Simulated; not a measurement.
All numbers below come from DFT PBE, scalar-relativistic, plane waves, PAW. Settings: cutoff 420 eV, Γ-centred meshes spaced at most about 0.3 Å⁻¹ (2π included), Gaussian smearing. No spin polarisation.

All energies are static (0 K, no zero-point motion).

Two forms of HfZr₃S₈ were relaxed alike.

A.

```
CELL_PARAMETERS angstrom
6.36752 0.00000 0.00000
0.00000 7.35540 0.00000
-0.00070 0.00000 6.77087
ATOMIC_POSITIONS crystal
Zr 0.50000 0.75036 0.00000
Zr 0.00000 0.50000 0.00000
Zr 0.50000 0.24964 0.00000
Hf 0.00000 0.00000 0.00000
S 0.33073 0.00000 0.78624
S 0.83447 0.75174 0.78627
S 0.33369 0.50000 0.78587
S 0.83447 0.24826 0.78627
S 0.16553 0.24826 0.21373
S 0.66927 0.00000 0.21376
S 0.16553 0.75174 0.21373
S 0.66631 0.50000 0.21413
```

B.

```
CELL_PARAMETERS angstrom
6.76934 -3.67757 0.00000
6.76934 3.67757 0.00000
-0.00067 0.00000 6.36742
ATOMIC_POSITIONS crystal
Zr 0.24963 0.75037 0.00000
Zr 0.75037 0.24963 0.00000
Zr 0.50000 0.50000 0.50000
Hf 0.00000 0.00000 0.50000
S 0.60709 0.60709 0.16631
S 0.35510 0.85867 0.66552
S 0.10691 0.10691 0.16931
S 0.85867 0.35510 0.66552
S 0.89309 0.89309 0.83069
S 0.64490 0.14133 0.33448
S 0.39291 0.39291 0.83369
S 0.14133 0.64490 0.33448
```

Question: Which placement of the atoms is lower in energy, and by how much?

Answer: They are level within the accuracy (under 1 meV/atom apart). The two share one framework of sites and differ in which element sits where. A has Zr and Hf ordered on cadmium iodide sites, space group P2/m (No. 10), 26.4 Å³/atom and a gap of 1.13 eV on its mesh; B has Zr and Hf ordered on cadmium iodide sites, space group C2/m (No. 12), 26.4 Å³/atom and a gap of 1.13 eV. Counting S atoms around Hf and Zr (those within 1.25 times the shortest such distance or 1.15 times the sum of covalent radii, 1.27 where that leaves under three), A and B both have Hf 6, Zr 6. In A, Zr on a site of symmetry 2 is surrounded by 6 S at 2.57 Å, 4 Zr at 3.67–3.68 Å and 2 Hf at 3.68 Å; Hf is surrounded by 6 S at 2.56 Å and 6 Zr at 3.68 Å; S on a site of symmetry m has 1 Hf at 2.56 Å and 2 Zr at 2.57 Å; 3 more sites not described. In B, around Zr on a site of symmetry 2 lie 6 S at 2.57–2.58 Å, 4 Zr at 3.67–3.68 Å and 2 Hf at 3.68 Å; Hf is surrounded by 6 S at 2.56 Å and 6 Zr at 3.68 Å; S on a site of symmetry m has 3 Zr at 2.57 Å; 3 more sites not described. Both come from invented guesses. Checks on A: no imaginary mode at Γ (other wave vectors untested). Checks on B: no imaginary mode at Γ (other wave vectors untested).

Weakly bound directions are ill-defined at this level, which has no dispersion term (P2/m, C2/m), and this can change margins and order among such cells. Spin–orbit coupling, which can matter for Hf, is left out. Kohn–Sham gaps at this level usually fall short of measured ones.
